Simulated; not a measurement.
# Thermal properties of LiBr from its phonons

These are results of DFT PBE, scalar-relativistic, plane waves, PAW, not measurements. Plane waves to 420 eV; Γ-centred k mesh 8×8×8; fixed occupations. No spin polarisation. Phonons by linear response, acoustic sum rule imposed.

Relaxed structure:
```
Li Br
1.0
     0.00000    2.75553    2.75491
     2.75618    0.00000    2.75491
     2.75618    2.75553    0.00000
Li Br
1 1
Direct
  0.48168 0.48168 0.51832
  0.98148 0.98148 0.01852
```

The cell was found from a structure generator's guess, not taken from experiment.

Force constants from linear response on a 4×4×4 q mesh, interpolated to a fine mesh.

Phonon density of states, in bins of 5 cm⁻¹:
```json
{"bin centre (cm⁻¹)": "2.5", "share of modes (%)": "0.0"}
{"bin centre (cm⁻¹)": "7.5", "share of modes (%)": "0.0"}
{"bin centre (cm⁻¹)": "12.5", "share of modes (%)": "0.0"}
{"bin centre (cm⁻¹)": "17.5", "share of modes (%)": "0.1"}
{"bin centre (cm⁻¹)": "22.5", "share of modes (%)": "0.1"}
{"bin centre (cm⁻¹)": "27.5", "share of modes (%)": "0.2"}
{"bin centre (cm⁻¹)": "32.5", "share of modes (%)": "0.3"}
{"bin centre (cm⁻¹)": "37.5", "share of modes (%)": "0.5"}
{"bin centre (cm⁻¹)": "42.5", "share of modes (%)": "0.7"}
{"bin centre (cm⁻¹)": "47.5", "share of modes (%)": "1.1"}
{"bin centre (cm⁻¹)": "52.5", "share of modes (%)": "1.5"}
{"bin centre (cm⁻¹)": "57.5", "share of modes (%)": "2.3"}
{"bin centre (cm⁻¹)": "62.5", "share of modes (%)": "3.8"}
{"bin centre (cm⁻¹)": "67.5", "share of modes (%)": "4.3"}
{"bin centre (cm⁻¹)": "72.5", "share of modes (%)": "4.8"}
{"bin centre (cm⁻¹)": "77.5", "share of modes (%)": "5.2"}
{"bin centre (cm⁻¹)": "82.5", "share of modes (%)": "3.5"}
{"bin centre (cm⁻¹)": "87.5", "share of modes (%)": "2.7"}
{"bin centre (cm⁻¹)": "92.5", "share of modes (%)": "2.6"}
{"bin centre (cm⁻¹)": "97.5", "share of modes (%)": "2.4"}
{"bin centre (cm⁻¹)": "102.5", "share of modes (%)": "1.8"}
{"bin centre (cm⁻¹)": "107.5", "share of modes (%)": "6.1"}
{"bin centre (cm⁻¹)": "112.5", "share of modes (%)": "4.2"}
{"bin centre (cm⁻¹)": "117.5", "share of modes (%)": "1.4"}
{"bin centre (cm⁻¹)": "122.5", "share of modes (%)": "0.2"}
{"bin centre (cm⁻¹)": "127.5", "share of modes (%)": "0.0"}
{"bin centre (cm⁻¹)": "132.5", "share of modes (%)": "0.0"}
{"bin centre (cm⁻¹)": "137.5", "share of modes (%)": "0.0"}
{"bin centre (cm⁻¹)": "142.5", "share of modes (%)": "0.5"}
{"bin centre (cm⁻¹)": "147.5", "share of modes (%)": "2.3"}
{"bin centre (cm⁻¹)": "152.5", "share of modes (%)": "4.4"}
{"bin centre (cm⁻¹)": "157.5", "share of modes (%)": "6.4"}
{"bin centre (cm⁻¹)": "162.5", "share of modes (%)": "8.4"}
{"bin centre (cm⁻¹)": "167.5", "share of modes (%)": "10.8"}
{"bin centre (cm⁻¹)": "172.5", "share of modes (%)": "0.7"}
{"bin centre (cm⁻¹)": "177.5", "share of modes (%)": "0.2"}
{"bin centre (cm⁻¹)": "182.5", "share of modes (%)": "0.2"}
{"bin centre (cm⁻¹)": "187.5", "share of modes (%)": "0.2"}
{"bin centre (cm⁻¹)": "192.5", "share of modes (%)": "0.2"}
{"bin centre (cm⁻¹)": "197.5", "share of modes (%)": "0.3"}
{"bin centre (cm⁻¹)": "202.5", "share of modes (%)": "0.3"}
{"bin centre (cm⁻¹)": "207.5", "share of modes (%)": "0.4"}
{"bin centre (cm⁻¹)": "212.5", "share of modes (%)": "0.5"}
{"bin centre (cm⁻¹)": "217.5", "share of modes (%)": "0.5"}
{"bin centre (cm⁻¹)": "222.5", "share of modes (%)": "0.5"}
{"bin centre (cm⁻¹)": "227.5", "share of modes (%)": "0.5"}
{"bin centre (cm⁻¹)": "232.5", "share of modes (%)": "0.5"}
{"bin centre (cm⁻¹)": "237.5", "share of modes (%)": "0.5"}
{"bin centre (cm⁻¹)": "242.5", "share of modes (%)": "0.5"}
{"bin centre (cm⁻¹)": "247.5", "share of modes (%)": "0.5"}
{"bin centre (cm⁻¹)": "252.5", "share of modes (%)": "0.5"}
{"bin centre (cm⁻¹)": "257.5", "share of modes (%)": "0.5"}
{"bin centre (cm⁻¹)": "262.5", "share of modes (%)": "0.5"}
{"bin centre (cm⁻¹)": "267.5", "share of modes (%)": "0.6"}
{"bin centre (cm⁻¹)": "272.5", "share of modes (%)": "0.6"}
{"bin centre (cm⁻¹)": "277.5", "share of modes (%)": "0.6"}
{"bin centre (cm⁻¹)": "282.5", "share of modes (%)": "0.6"}
{"bin centre (cm⁻¹)": "287.5", "share of modes (%)": "0.6"}
{"bin centre (cm⁻¹)": "292.5", "share of modes (%)": "0.6"}
{"bin centre (cm⁻¹)": "297.5", "share of modes (%)": "0.6"}
{"bin centre (cm⁻¹)": "302.5", "share of modes (%)": "0.7"}
{"bin centre (cm⁻¹)": "307.5", "share of modes (%)": "0.7"}
{"bin centre (cm⁻¹)": "312.5", "share of modes (%)": "0.8"}
{"bin centre (cm⁻¹)": "317.5", "share of modes (%)": "0.9"}
{"bin centre (cm⁻¹)": "322.5", "share of modes (%)": "0.8"}
{"bin centre (cm⁻¹)": "327.5", "share of modes (%)": "0.5"}
{"bin centre (cm⁻¹)": "332.5", "share of modes (%)": "0.4"}
{"bin centre (cm⁻¹)": "337.5", "share of modes (%)": "0.2"}
{"bin centre (cm⁻¹)": "342.5", "share of modes (%)": "0.1"}
{"bin centre (cm⁻¹)": "347.5", "share of modes (%)": "0.0"}
```

Q: What is the zero-point energy per atom?

A: 25.9 meV.

Q: How large are the vibrational entropy and heat capacity at 300 K?

A: S = 4.67 k_B and C_V = 2.87 k_B per atom, 96 % of the Dulong–Petit value.

Q: Tabulate them against temperature.

A:
```csv
T (K),F_vib (meV/atom),S (k_B/atom),C_V (k_B/atom)
100,19.7,1.81,2.15
200,-3.9,3.53,2.72
300,-39.5,4.67,2.87
400,-83.5,5.50,2.92
500,-133.8,6.15,2.95
600,-189.2,6.69,2.97
700,-248.9,7.15,2.97
800,-312.3,7.55,2.98
900,-378.9,7.90,2.98
1000,-448.4,8.22,2.99
```

Run time: the PBE phonon run behind this took 15 min of wall time on one thread of Arm Neoverse V1, with a peak memory of 0.77 GiB. The command was `dft run input.yaml --threads 1 --pin off --max-ram 2560MiB --backend cpu --events-out ev --progress --plain --runs-dir out`. The host was shared, and the program was a development build.
